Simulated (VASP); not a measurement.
# VASP 6.6.1 run: GaP

INCAR

```
NELM = 120
LCHARG = .FALSE.
ENCUT = 520
ISIF = 2
NBANDS = 16
EDIFF = 1E-7
LREAL = .FALSE.
LWAVE = .FALSE.
LASPH = .TRUE.
PREC = High
NSW = 0
SIGMA = 0.02
IBRION = -1
ISMEAR = -1
GGA = PE
```

KPOINTS

```
KPOINTS created by Atomic Simulation Environment
0
Gamma
6 6 6
0 0 0
```

POSCAR

```
Ga P
 1.0000000000000000
     3.1897000000000002    0.0512000000000000   -0.0008000000000000
     0.0512000000000000    3.1185000000000000   -0.0512000000000000
    -0.0008000000000000   -0.0512000000000000    3.2568000000000001
 Ga  P
   1   1
Cartesian
  3.1521272800000002  0.0934049200000000  0.0519043200000000
  1.7218456500000001  1.6023309100000001  1.7218388800000002
```

The recommended PBE PAW datasets give the neutral cell 18 valence electrons.

Command

```
mpirun -np 1 vasp_std
```

OSZICAR

```
N       E                     dE             d eps       ncg     rms          rms(c)
DAV:   1     0.762728775442E+02    0.76273E+02   -0.89686E+03  3808   0.178E+03
DAV:   2    -0.257275263863E+01   -0.78846E+02   -0.75254E+02  4080   0.317E+02
DAV:   3    -0.766099474792E+01   -0.50882E+01   -0.50584E+01  4592   0.603E+01
DAV:   4    -0.772432995947E+01   -0.63335E-01   -0.63306E-01  4288   0.692E+00
DAV:   5    -0.772544957420E+01   -0.11196E-02   -0.11195E-02  4816   0.864E-01    0.349E+00
DAV:   6    -0.763104644459E+01    0.94403E-01   -0.13256E-01  5056   0.765E+00    0.207E+00
DAV:   7    -0.761958428686E+01    0.11462E-01   -0.22956E-02  5544   0.129E+00    0.743E-01
DAV:   8    -0.761792322251E+01    0.16611E-02   -0.32954E-03  4376   0.684E-01    0.571E-02
DAV:   9    -0.761790103545E+01    0.22187E-04   -0.24987E-04  5616   0.246E-01    0.449E-02
DAV:  10    -0.761790459781E+01   -0.35624E-05   -0.14083E-05  4048   0.322E-02    0.122E-02
DAV:  11    -0.761790598657E+01   -0.13888E-05   -0.36794E-06  4928   0.243E-02    0.531E-03
DAV:  12    -0.761790602976E+01   -0.43190E-07   -0.13119E-07  3328   0.308E-03
   1 F= -.76179060E+01 E0= -.76170223E+01  d E =-.176750E-02
```

From OUTCAR

```
k-points           NKPTS =    112   k-points in BZ     NKDIM =    112   number of bands    NBANDS=     16

   NELECT =      18.0000    total number of electrons

   dimension x,y,z NGX =    24 NGY =   24 NGZ =   24
   dimension x,y,z NGXF=    30 NGYF=   30 NGZF=   32

  energy-cutoff  :      520.00
  volume of cell :       32.38
      direct lattice vectors                 reciprocal lattice vectors
     3.189700000  0.051200000 -0.000800000     0.313591751 -0.005148661 -0.000003911
     0.051200000  3.118500000 -0.051200000    -0.005148661  0.320834308  0.005042556
    -0.000800000 -0.051200000  3.256800000    -0.000003911  0.005042556  0.307129138

 k-points in reciprocal lattice and weights: KPOINTS created by Atomic Simulation Env
   0.00000000  0.00000000  0.00000000       0.005
   0.16666667  0.00000000  0.00000000       0.009
   0.33333333  0.00000000  0.00000000       0.009
   0.50000000  0.00000000  0.00000000       0.005
  -0.00000000  0.16666667 -0.00000000       0.009
   0.16666667  0.16666667 -0.00000000       0.009
   0.33333333  0.16666667  0.00000000       0.009
   0.50000000  0.16666667  0.00000000       0.009
   ...

 E-fermi :   7.4714

 k-point     1 :       0.0000    0.0000    0.0000
  band No.  band energies     occupation
      1      -7.4235      2.00000
      2      -7.4007      2.00000
      3      -7.2612      2.00000
      4      -7.2578      2.00000
      5      -7.2539      2.00000
      6      -6.4222      2.00000
      7       6.1846      2.00000
      8       6.4965      2.00000
      9       6.7253      2.00000
     10       7.2466      1.99997
     11      11.6229      0.00000
     12      12.0570      0.00000
     13      17.9603      0.00000
     14      18.3640      0.00000
     15      18.9164      0.00000
     16      21.0641      0.00000

 k-point     2 :       0.1667    0.0000    0.0000
  band No.  band energies     occupation
      1      -7.4130      2.00000
      2      -7.3791      2.00000
      3      -7.2781      2.00000
      4      -7.2680      2.00000
      5      -7.2557      2.00000
      6      -6.0528      2.00000
      7       3.5109      2.00000
      8       6.5437      2.00000
      9       7.5302      0.10057
     10       8.2218      0.00000
     11      12.2690      0.00000
     12      13.8844      0.00000
     13      16.1597      0.00000
     14      16.7385      0.00000
     15      17.4387      0.00000
     16      21.6064      0.00000

 k-point     3 :       0.3333    0.0000    0.0000
  band No.  band energies     occupation
      1      -7.4026      2.00000
      2      -7.3283      2.00000
      3      -7.3111      2.00000
      4      -7.2959      2.00000
      5      -7.2519      2.00000
      6      -5.0061      2.00000
      7       0.4180      2.00000
      8       7.4865      0.63931
      9       8.3817      0.00000
     10       9.4613      0.00000
     11      13.1145      0.00000
     12      13.3996      0.00000
     13      13.4905      0.00000
     14      14.5224      0.00000
     15      18.8845      0.00000
     16      19.9635      0.00000

 ...

  Total        0.9734895      0.4467880      0.4256162      0.5623667     -0.2013867     -0.0444337
  in kB       48.1705692     22.1081296     21.0605003     27.8272345     -9.9650898     -2.1986852
  external PRESSURE =      30.4463997 kB  Pullay stress =       0.0000000 kB

 POSITION                                       TOTAL-FORCE (eV/Angst)
 -----------------------------------------------------------------------------------
      3.15213      0.09340      0.05190         0.141909     -0.013642      0.090075
      1.72185      1.60233      1.72184        -0.141909      0.013642     -0.090075
 -----------------------------------------------------------------------------------
    total drift:                               -0.003599      0.002598      0.001060

  FREE ENERGIE OF THE ION-ELECTRON SYSTEM (eV)
  ---------------------------------------------------
  free  energy   TOTEN  =        -7.6179060298 eV

  energy  without entropy=       -7.6161385325  energy(sigma->0) =       -7.61702228
```

It converged. Results: gap between bands v and c on the k mesh -3.56 eV (bands overlap: a metal); least direct gap on the k mesh 0.04 eV; pressure 3.0 GPa; largest force 0.17 eV/Å. Band v is the last that the valence electrons fill when counted band by band, and c is the next.

On sound settings PBE gives a gap of -3.56 eV on its mesh and a pressure of 3.0 GPa for the intended cell.

The run took about 12 s on one core of a shared host (Intel Xeon 6975P-C) and held 0.16 GiB at most.
